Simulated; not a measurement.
Input

```yaml
crystal:
  lattice:
    - [6.8294462679, 0.0, 0.0]
    - [-3.414723134, 5.9144739618, 0.0]
    - [0.0, 0.0, 4.058426277]
  atoms:
    - { symbol: Sr, position: [0.0, 0.0, 0.0] }
    - { symbol: Sr, position: [0.3333333333, 0.6666666667, 0.5] }
    - { symbol: Sr, position: [0.6666666667, 0.3333333333, 0.5] }
hamiltonian:
  xc: lda
  pseudopotentials:
    kind: paw
    paw:
      Sr: "pseudopotentials/Sr.paw"
basis:
  ecutwfc: 420
  fft_grid_basis: typed
kpoints:
  mp_grid: { grid: [6, 6, 9], shift: [0, 0, 0] }
magnetization:
  spin_polarized: false
scf:
  occupations: { method: fermi_dirac, width: 0.1 }
  lower_state_search: "off"
output:
  stress: true
  write_density: true
  write_potential: true
  elf: true
  volumetric_format: npy
```

Output

```
Warning: the record states the generating functional pbe (its physics header spells it `PBE`), which answers neither for hamiltonian.xc's functional nor for the lda family's — results may be inconsistent (PPs are generated against a specific XC)
Engine: dft, aarch64-unknown-linux-gnu
Pseudopotentials: kind: paw
Pseudopotential: Sr, paw, valence charge 10, recommended cutoff 420 eV (normal) 
Functional definition: SPW92
  exchange = slater_x
  correlation = pw_c
Crystal: 3 atoms, lattice volume = 163.930 Å³
Basis set: ecut = 420 eV, 3217 PW (Γ)
Bands: 19, of which v1, the nominal top of the filled ones, is band 15 counted from 1 (14 counted from 0)
Symmetry: 24 space group operations
Space group: P6/mmm (ITA 191), of the structure as read, at distance tolerance 5.5e-5 Å
k-points: 35 of 324
Non-local potential: Sr, projectors of the file, l = 0: 3, l = 1: 2, l = 2: 2
PAW form: soft (Blöchl's): semilocal exchange-correlation on the pseudo side does not see the compensation charge
PAW frozen core: Sr, regenerated for the run's functional, and the local potential with it (the file was generated under x = pbe(κ = 0.804, μ = 0.2195149727645171), c = pbe(β = 0.06672455060314922))
PAW one-centre angular grid: Sr, 110 points (default); XC on 64 Gauss nodes
Initial density: superposition of atomic densities (neutral atoms: chi_scale 0, normalization atom), corrected by the library's trained network
Initial wavefunctions: pseudopotential atomic-orbital guess
Functional: x = slater, c = lda
SCF iter   1: F=—  HF=-10332.787986 eV  |F-HF|=—  |Δ(HF+E_count)|=         —  Δρ=3.46e-3  dr2=1.40e-2  ethr=1.77e-3  ⟨swp⟩=10.6  Hψ=9386  notcnv=0
automatic band count: the SCF goes on with 23 bands, as 19 were too few: the levels above may hold too much charge
SCF iter   2: F=—  HF=-10332.786896 eV  |F-HF|=—  |Δ(HF+E_count)|=   1.09e-3  Δρ=1.82e-3  dr2=5.58e-3  ethr=4.67e-5  ⟨swp⟩=2.2  Hψ=1343  notcnv=0
SCF iter   3: F=—  HF=-10332.786497 eV  |F-HF|=—  |Δ(HF+E_count)|=   3.99e-4  Δρ=2.58e-4  dr2=1.86e-4  ethr=1.86e-5  ⟨swp⟩=2.4  Hψ=1066  notcnv=0
SCF iter   4: F=—  HF=-10332.786486 eV  |F-HF|=—  |Δ(HF+E_count)|=   1.13e-5  Δρ=7.47e-5  dr2=1.72e-5  ethr=6.21e-7  ⟨swp⟩=2.6  Hψ=1380  notcnv=0
SCF iter   5: F=—  HF=-10332.786485 eV  |F-HF|=—  |Δ(HF+E_count)|=   4.68e-7  Δρ=3.45e-5  dr2=3.77e-6  ethr=5.72e-8  ⟨swp⟩=1.9  Hψ=907  notcnv=0
SCF iter   6: F=-10332.786484 eV  HF=-10332.786484 eV  |F-HF|=1.21e-8  |Δ(HF+E_count)|=   1.29e-6  Δρ=6.66e-6  dr2=7.37e-8  ethr=3.33e-10  ⟨swp⟩=11.8  Hψ=7562  notcnv=0
SCF 1 converged in 6 iterations: F = -10332.786484 eV  dr2 = 7.37e-8
SCF converged after 6 iterations
Free energy (F): -10332.786484 eV
Harris-Foulkes:  -10332.786484 eV  (|F-HF|=1.21e-8)
Internal energy: -10332.621883 eV  (E = F + TS)
E sigma→0 (E₀):  -10332.704183 eV
Entropy (-TS):   -0.164601 eV (-54.867 meV/atom)
Fermi energy:    4.901630 eV
--- Per-component energies (eV) ---
  E_band       = -412.791778
  E_kinetic    = 724.804371
  E_local      = -2325.466205  (includes V_loc(G=0)·N_el)
  E_nonlocal   = 621.027086
  E_hartree    = 586.474175
  E_xc         = -507.324213
  E_vxc        = -475.722667  (∫ρ·V_xc dr)
  E_paw        = -7791.524212  (= ΣΔE_a)
  E_vpaw       = -130.385071  (= ΣTr[D̂ρ^β])
  E_aug_tail   = -0.000005  (compensation charges beyond the density's cutoff)
  E_ewald      = -1641.495287
  E_core_change = 0.882406  (= ΣΔE_core)
  E_smearing   = -0.164601  (= −TS)
  E_closure    = -0.000000  (closes the sum)
  Σ components = -10332.786484   (vs F -10332.786484, Δ=0.00e0)
--- Stress (GPa, compression-positive) ---
       -1.248614      -0.000000      -0.000000
       -0.000000      -1.248614       0.000000
       -0.000000       0.000000      -1.109739
  P = ⅓ Tr σ = -1.2023 GPa (-12.023 kbar)
--- Band table (eV; the first three rows and the last of 35) ---
  k-point 0: bands = ["-31.6472", "-31.6262", "-31.5754", "-13.7343", "-13.7343", "-13.6275", "-13.6275", "-13.5722", "-13.5346", "-13.5244", "-13.5244", "-13.5056", "1.2324", "4.7430", "5.0867", "5.0867", "5.1227", "5.1227", "5.2971", "6.7452", "7.4881", "7.4881", "8.1159"]
  k-point 1: bands = ["-31.6460", "-31.6252", "-31.5744", "-13.7319", "-13.7319", "-13.6225", "-13.6225", "-13.5925", "-13.5542", "-13.5272", "-13.5254", "-13.5254", "1.3795", "4.9035", "5.0873", "5.0873", "5.1104", "5.1104", "5.5313", "6.8529", "7.3970", "7.3970", "7.9155"]
  k-point 2: bands = ["-31.6431", "-31.6225", "-31.5718", "-13.7259", "-13.7259", "-13.6433", "-13.6087", "-13.6087", "-13.6035", "-13.5814", "-13.5292", "-13.5292", "1.8021", "5.0672", "5.0672", "5.0887", "5.0887", "5.2022", "6.2106", "7.0970", "7.1977", "7.1977", "7.4011"]
  k-point 34: bands = ["-31.6275", "-31.6275", "-31.5668", "-13.7602", "-13.7219", "-13.7219", "-13.6531", "-13.6412", "-13.6412", "-13.5470", "-13.5464", "-13.5464", "4.0979", "4.3678", "4.3678", "5.0671", "5.0671", "5.1435", "6.4670", "6.4670", "6.7722", "6.9339", "6.9339"]
```

Cost: the run behind this (3 atoms in its input) needed 4.9 s of wall time on 2 threads of Arm Neoverse V2. The host was shared with other jobs. The program was a development build.
